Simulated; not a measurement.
# ScS (rocksalt): how the settings move a single-point run

Question: which choices in the input matter for ScS (rocksalt)?

Program: an electronic-structure code. Level of theory: reference: DFT PBE, scalar-relativistic, plane waves, PAW. These are calculated values, not measurements.

1 further run of the same task is left out (it didn't finish). Runs told in other sessions of the task aren't counted.

## 1. The system as given

The structure is cubic, space group Fm-3m (No. 225). The conventional cell has a = 5.166 Å, b = 5.166 Å, c = 5.166 Å, α = 90.00°, β = 90.00°, γ = 90.00°. Around Sc (site symmetry m-3m) lie 6 S at 2.58 Å. S (site symmetry m-3m) is surrounded by 6 Sc at 2.58 Å.

As a file:

```
CELL_PARAMETERS angstrom
0.00000 2.58300 2.58300
2.58300 0.00000 2.58300
2.58300 2.58300 0.00000
ATOMIC_POSITIONS crystal
Sc 0.50000 0.50000 0.50000
S 0.00000 0.00000 0.00000
```

## 2. Baseline

input.yaml

```yaml
crystal:
  lattice:
    - [0.0, 2.5830005352, 2.5830005352]
    - [2.5830005352, 0.0, 2.5830005352]
    - [2.5830005352, 2.5830005352, 0.0]
  atoms:
    - { symbol: Sc, position: [0.5, 0.5, 0.5] }
    - { symbol: S, position: [0.0, 0.0, 0.0] }
basis:
  ecutwfc: 420
  ecutrho_ratio: 4
kpoints:
  mp_grid: { grid: [8, 8, 8] }
hamiltonian:
  xc: pbe
scf:
  occupations: { method: gaussian, width: 0.05 }
output:
  forces: true
  stress: true
  eigenvalues: true
```

The run is started by

```
dft run input.yaml --threads 4 --pin off --max-ram 8192MiB --backend cpu --events-out ev --progress --plain --runs-dir out
```

## 3. Changed: mixing.algorithm broyden, mixing.beta 0.9, mixing.ndim 2

input.yaml: that of step 2 with these lines changed.

```diff
@@ -17,2 +17,3 @@
   occupations: { method: gaussian, width: 0.05 }
+  mixing: { algorithm: broyden, beta: 0.9, ndim: 2 }
 output:
@@ -20,2 +21 @@
   stress: true
-  eigenvalues: true
```

## 4. Changed: dispersion d3bjatm, chi_scale 0.3

input.yaml: that of step 2 with these lines changed.

```diff
@@ -15,4 +15,6 @@
   xc: pbe
+  dispersion: d3bjatm
 scf:
   occupations: { method: gaussian, width: 0.05 }
+  initial_density: { chi_scale: 0.3 }
 output:
@@ -20,2 +22 @@
   stress: true
-  eigenvalues: true
```

## 5. Changed: starting moments, spin_polarized true

input.yaml: that of step 2 with these lines changed.

```diff
@@ -6,4 +6,4 @@
   atoms:
-    - { symbol: Sc, position: [0.5, 0.5, 0.5] }
-    - { symbol: S, position: [0.0, 0.0, 0.0] }
+    - { symbol: Sc, position: [0.5, 0.5, 0.5], spin: -1.0 }
+    - { symbol: S, position: [0.0, 0.0, 0.0], spin: 0.5 }
 basis:
@@ -20,2 +20,3 @@
   stress: true
-  eigenvalues: true
+magnetization:
+  spin_polarized: true
```

Before running it: what results should come out? Wanted: for each run, ending; energy change; pressure; gap; force.

**Answer**, as computed:

```
                                                        run     ending                                     energy change  pressure (GPa)  gap (eV)  force (eV/Å)  cycles    time
                                                  reference  converged                                                 0             3.2      0.00          0.00       6  0.42 s
1: mixing.algorithm broyden, mixing.beta 0.9, mixing.ndim 2  converged                                      0.0 meV/atom             3.2      0.00          0.00       5  0.39 s
                       2: dispersion d3bjatm, chi_scale 0.3  converged  -421.9 meV/atom (offset of the dispersion model)            -0.5      0.00          0.00       8  0.57 s
                   3: starting moments, spin_polarized true  converged                                      0.0 meV/atom             3.2      0.00          0.00      14   2.1 s
```

Residual by cycle in the longest SCF loop of each run; runs are numbered as in the table. The quantity is the density residual dr2, in eV.

```
cycle  reference   run 1   run 2    run 3
    1     1.5e-4  1.5e-4      18    0.529
    2     1.7e-4  7.8e-5    9.42    0.209
    3     1.1e-5  7.8e-6    1.13   0.0035
    5     2.4e-7  4.3e-8  1.7e-4   1.6e-5
    6     4.0e-9       -  2.5e-5   2.2e-5
    7          -       -  1.3e-6   3.7e-6
    8          -       -  5.2e-9   1.5e-7
    9          -       -       -   2.8e-7
   10          -       -       -   2.1e-8
   12          -       -       -  1.1e-11
   13          -       -       -  3.9e-12
   14          -       -       -  1.8e-12
```

What this shows: Of the converged runs whose energies compare with the reference's, none moves it noticeably. The pressure spans -0.5 to 3.2 GPa over the reference and the converged variants. Of the variants the dearest is «starting moments, spin_polarized true» (2.1 s), the cheapest «mixing.algorithm broyden, mixing.beta 0.9, mixing.ndim 2» (0.39 s), on a shared host.

Timing: 4 timed runs behind this (inputs of 2 atoms) needed 0.39 to 2.1 s of wall time each, on 4 threads of Arm Neoverse V1. For example: PBE single point, 0.42 s. The machines were shared, and the program was a development build.
